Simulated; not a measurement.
Elements on the sites of an ideal fcc lattice, at a guessed lattice constant:

```xyz
16
Lattice="-3.6877 3.6877 -3.6877 3.6877 3.6877 3.6877 3.6877 -3.6877 -3.6877" Properties=species:S:1:pos:R:3 pbc="T T T"
Ni    3.6877   -1.8439   -1.8439
Ni    1.8439    1.8439   -3.6877
Ni    1.8439    0.0000   -1.8439
Ni    3.6877    0.0000    0.0000
Ni   -1.8439    1.8439   -3.6877
Ni    0.0000    1.8439   -1.8439
Ni   -1.8439    3.6877   -1.8439
Ni    0.0000    3.6877    0.0000
Cu    1.8439   -1.8439   -3.6877
Cu    3.6877    1.8439   -1.8439
Cu    0.0000    0.0000    0.0000
Cu    3.6877    1.8439    1.8439
Cu    1.8439    3.6877    1.8439
Ag    0.0000    0.0000   -3.6877
Ag    1.8439    3.6877   -1.8439
Ag    1.8439    1.8439    0.0000
```

Cell and atoms were relaxed without symmetry on coarser meshes and computed once more. Level of theory: DFT PBE, scalar-relativistic, plane waves, PAW.

Plane waves to 420 eV, a k mesh through Γ of 6×6×7 on the computed 16-atom cell and Gaussian smearing (0.10 eV); collinear spin from starting moments 0.42 0.33 0.42 0.43 0.46 0.37 0.4 0.43 0 0 0 0 0 0 0 0 μB.

The relaxation ran on 3×3×3 k points with a smearing of 0.1 eV, from sites shaken by 0.02 Å.

**Question.** What does the relaxation give?

**Answer.** A volume of 12.51 Å³/atom and no gap on the mesh. It lies 0.14 eV/atom above the elements' standard states (static lattices, no corrections for gases). The atoms leave their sites by 0.09 Å (root mean square) and 0.12 Å at most, and the cell stretches by up to 0.5 % at fixed volume. One magnetic start was tried.

```
CELL_PARAMETERS angstrom
-3.68297 3.69114 -3.65779
3.68538 3.70995 3.67420
3.68868 -3.70755 -3.67991
ATOMIC_POSITIONS crystal
Ni 0.00803 0.26117 0.74305
Ni 0.75229 0.49844 0.75766
Ni 0.24262 0.25276 0.50953
Ni 0.98982 0.47875 0.49776
Ni 0.75724 0.01078 0.24498
Ni 0.50680 0.24404 0.24232
Ni 0.74108 0.25276 0.00821
Ni 0.49902 0.49185 0.98430
Cu 0.25685 0.01017 0.76373
Cu 0.49993 0.74745 0.76436
Cu 0.99977 0.99369 0.00656
Cu 0.98710 0.74701 0.23692
Cu 0.24547 0.74751 0.98543
Ag 0.49754 0.00925 0.50232
Ag 0.76198 0.74954 0.50355
Ag 0.23740 0.48530 0.23970
```

Cost: 2 runs of about 55 core-minutes in all (earlier runs that led there not counted), on Intel Xeon 6975P-C (Granite Rapids) (shared hosts).